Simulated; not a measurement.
# Formation energy of MoSi2-type EuSi2

Computed with an electronic-structure code (plane waves, PAW, 420 eV cutoff): PBE, scalar-relativistic, collinear spin, 14×14×14 k-mesh, Gaussian smearing of 0.05 eV; PAW files: the program's generated set soft_2.

This is a trial structure; measured cells of the compound in the Crystallography Open Database are in space group P6/mmm.

It takes space group I4/mmm (No. 139, tetragonal). The conventional cell has a = 3.390 Å, b = 3.390 Å, c = 10.542 Å, α = 90.00°, β = 90.00°, γ = 90.00°. Around Eu (site symmetry 4/mmm) lie 10 Si at 3.10 to 3.24 Å and 4 Eu at 3.39 Å. Si (site symmetry 4mm) is surrounded by 4 Si at 2.57 Å. (Shells end 15 % past the nearest neighbour.)

The elements were computed in their standard states with the same datasets, cutoff and functional. The compound's run is ferromagnetic, with site spin moments Eu 6.73 μB. Total energies depend on the potentials used, so only differences within one code and one set of settings carry meaning.

Energy of the relaxed cell (3 atoms, smearing extrapolated to zero): -10038.901 eV. Elements, in eV/atom: Eu -8766.469, Si -635.810.

Question: What is the formation energy?

Answer: [-10038.901 − (1 × -8766.469 + 2 × -635.810)] / 3 = -0.27 eV/atom, or -26 kJ per mole of atoms.

The value is for 0 K, without zero-point energy. A negative value shows stability against the elements alone, not against other compounds or structures.

Without a U the 4f levels of Eu lie too near the Fermi level, so their share of the states there, and what hangs on it, is overstated. These numbers lack spin–orbit coupling. The run wasn't fully tested for a lower electronic state. Site moments are of spin, integrated over atomic spheres. The moments were started parallel, and the real magnetic order may be another.

Time and hardware: the run behind this (3 atoms in its input, 3 SCF iterations) took 75 s of wall time on 2 threads of Arm Neoverse V2, with a peak memory of 1.5 GiB. Launch command: `dft run input.yaml --threads 2 --pin off --max-ram 2662MiB --backend cpu --events-out ev --progress --plain --runs-dir out`. The host was shared, so the time is rough. The program was a development build.
